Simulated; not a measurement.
A single-point calculation on an ordered 4-atom cell of Cd₂SeS on the zincblende lattice (R3m) (HSE06). The cell was relaxed with r2SCAN and then strained (epitaxial +1.12 % in the xy plane, free normal strain -0.97 %), with the atoms relaxed again with r2SCAN; k points keep the names of the unstrained zone.

```yaml
crystal:
  lattice:
    - [2.1463606793, 1.239201916, 6.8750946073]
    - [-2.1463606793, 1.239201916, 6.8750946073]
    - [0.0, -2.478403832, 6.8750946073]
  atoms:
    - { symbol: S, position: [-0.001382619, -0.001382619, -0.001382619] }
    - { symbol: Se, position: [0.5000862818, 0.5000862818, 0.5000862818] }
    - { symbol: Cd, position: [0.6290640492, 0.6290640492, 0.6290640492] }
    - { symbol: Cd, position: [0.1222322882, 0.1222322882, 0.1222322882] }
kpoints:
  mp_grid: { grid: [6, 6, 6] }
  band_path:
    path:
      - [0.0, 0.0, 0.0]
      - [-0.5, -0.5, -0.5]
      - [-0.5, -0.1874398193, -0.8125601807]
      - [-0.1874398193, 0.1874398193, -0.5]
      - [0.0, 0.0, -0.5]
      - [0.0, 0.3437199096, -0.3437199096]
      - [-0.3437199096, 0.0, -0.6562800904]
      - [-0.5, 0.0, -0.5]
    npoints: 1
hamiltonian:
  xc: hse06
scf:
  occupations: { method: fixed }
  n_extra_bands: 5
output:
  forces: true
  stress: true
  eigenvalues: true
```

The job was stopped at its time limit. The log, abridged, up to there:
```
scf.n_extra_bands = 5 over 31 filled bands (N_el = 62.0): the run solves 36 bands
Functional definition: HSE06
Crystal: 4 atoms, lattice volume = 109.717 Å³
Basis set: ecut = 420 eV, 2135 PW (Γ), FFT grids on a1−a3, a2−a3, a3
Bands: 36, of which v1, the nominal top of the filled ones, is band 31 counted from 1 (30 counted from 0)
Symmetry: 6 space group operations
Space group: R3m (ITA 160)
k-points: 32 of 216 (time reversal used)
Exchange kernel: α = 0.2500, screened, ω = 0.2079 Å⁻¹, Wigner–Seitz truncation, v(0) = 1046.8818 eV·Å³, q-mesh 6×6×6
preconditioner: auto → none  [ℏωp=21.3 eV]
[warm-up without exact exchange]
SCF iter   1: HF=-22882.579244 eV  Δρ=1.28e-3  dr2=2.87e-3
SCF iter   2: HF=-22882.578849 eV  Δρ=3.62e-4  dr2=2.66e-4
SCF iter   3: HF=-22882.578846 eV  Δρ=1.59e-4  dr2=4.42e-5
SCF 1 stopped early in 3 iterations: F = -22882.578863 eV  dr2 = 4.42e-5
[exact exchange on]
SCF iter   1: HF=-22892.288591 eV  Δρ=6.34e-3  dr2=3.57e-2
SCF iter   2: HF=-22892.275258 eV  Δρ=2.36e-3  dr2=4.31e-3
SCF iter   3: HF=-22892.291861 eV  Δρ=1.61e-3  dr2=1.90e-3
SCF iter   4: HF=-22892.291475 eV  Δρ=4.80e-4  dr2=1.67e-4
SCF iter   5: HF=-22892.291787 eV  Δρ=1.85e-4  dr2=5.97e-5
SCF iter   6: HF=-22892.291772 eV  Δρ=5.18e-5  dr2=1.33e-5
SCF iter   7: HF=-22892.291769 eV  Δρ=1.31e-5  dr2=3.73e-6
SCF 2 stopped early in 7 iterations: F = -22892.291769 eV  dr2 = 3.73e-6
hybrid outer 1: dexx = +1.923e-2 eV, tail = 9.16e-5 eV
SCF iter   1: HF=-22892.292019 eV  Δρ=4.88e-5  dr2=7.47e-7
SCF iter   2: HF=-22892.292019 eV  Δρ=1.91e-5  dr2=2.67e-7
SCF iter   3: HF=-22892.292019 eV  Δρ=9.03e-6  dr2=8.14e-8
SCF iter   4: HF=-22892.292019 eV  Δρ=3.96e-6  dr2=2.03e-8
SCF iter   5: HF=-22892.292019 eV  Δρ=1.52e-6  dr2=4.81e-9
SCF 3 converged in 5 iterations: F = -22892.292019 eV  dr2 = 4.81e-9
hybrid outer 2: dexx = +6.604e-7 eV, tail = 6.29e-8 eV, Δε = 2.33e-3 eV, ΔF = 4.14e-3 eV/Å
NSCF: frozen V_eff on 8 k-points
```

Question: How far had it got?

Answer: The exchange loop had converged; the run was solving the extra k points under the exchange operator.

Simulation only: spin-unpolarised, and no claim that this is the phase found in nature.

The runs are scalar-relativistic, without spin-orbit coupling.

Timing: the HSE06 single point behind this (4 atoms in its input) was stopped at its time limit after 2.9 min of wall time on 4 threads (processor not recorded). The program was a development build.
